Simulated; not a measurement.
Elements on the sites of an ideal hcp lattice, at a guessed lattice constant:

```
Zr Nb Ir Pt
1.0
     2.95627   -5.12041    0.00000
     2.95627    5.12041    0.00000
     0.00000    0.00000    9.46006
Zr Nb Ir Pt
4 4 4 4
Direct
  0.83333 0.66667 0.12500
  0.66667 0.33333 0.37500
  0.16667 0.33333 0.87500
  0.66667 0.83333 0.87500
  0.83333 0.16667 0.12500
  0.83333 0.66667 0.62500
  0.16667 0.33333 0.37500
  0.16667 0.83333 0.87500
  0.33333 0.66667 0.12500
  0.33333 0.66667 0.62500
  0.66667 0.33333 0.87500
  0.16667 0.83333 0.37500
  0.33333 0.16667 0.12500
  0.33333 0.16667 0.62500
  0.83333 0.16667 0.62500
  0.66667 0.83333 0.37500
```

Cell and atoms were relaxed without symmetry on coarser meshes and computed once more. All numbers below come from DFT PBE, scalar-relativistic, plane waves, PAW.

Cutoff 420 eV; k points 7×7×4 on the computed 16-atom cell (Γ-centred); Gaussian smearing, width 0.10 eV; no spin polarisation.

The relaxation ran on 3×3×2 (shifted) and then 4×4×2 k points with a smearing of 0.1 eV, from sites shaken by 0.02 Å.

Q: What does the relaxation give?

A: A volume of 17.33 Å³/atom and no gap on the mesh. It lies 0.53 eV/atom below the elements' standard states (static lattices, no corrections for gases). The atoms leave their sites by 0.47 Å (root mean square) and 0.70 Å at most, and the cell stretches by up to 11.1 % at fixed volume, so the lattice hasn't survived.

```
Zr Nb Ir Pt
1.0
     2.92441   -4.98543   -0.51427
     2.85105    4.94417    0.43291
    -0.13181    0.87017    9.75360
Zr Nb Ir Pt
4 4 4 4
Cartesian
  4.3136 -0.3232 1.1744
  2.7770 -1.5673 3.6056
  1.4289 1.9385 8.7900
  4.2600 2.0695 8.2377
  2.8444 -2.7168 0.7031
  4.3207 -0.8315 6.0007
  1.3705 0.9788 3.6791
  2.7942 4.4136 9.0018
  2.7550 2.0925 1.5243
  2.7671 1.5414 6.0228
  2.8343 -0.4160 8.2049
  2.6878 3.4044 3.9789
  1.3513 -0.4325 1.3678
  1.3392 -0.8687 5.8938
  2.9609 -3.4520 5.6467
  4.2460 0.9714 3.6720
```

Spin-orbit coupling is left out, which matters for the bands of heavy elements.

Cost: 2 runs of about 27 core-minutes in all (earlier runs that led there not counted), on Arm Neoverse V2 (shared hosts).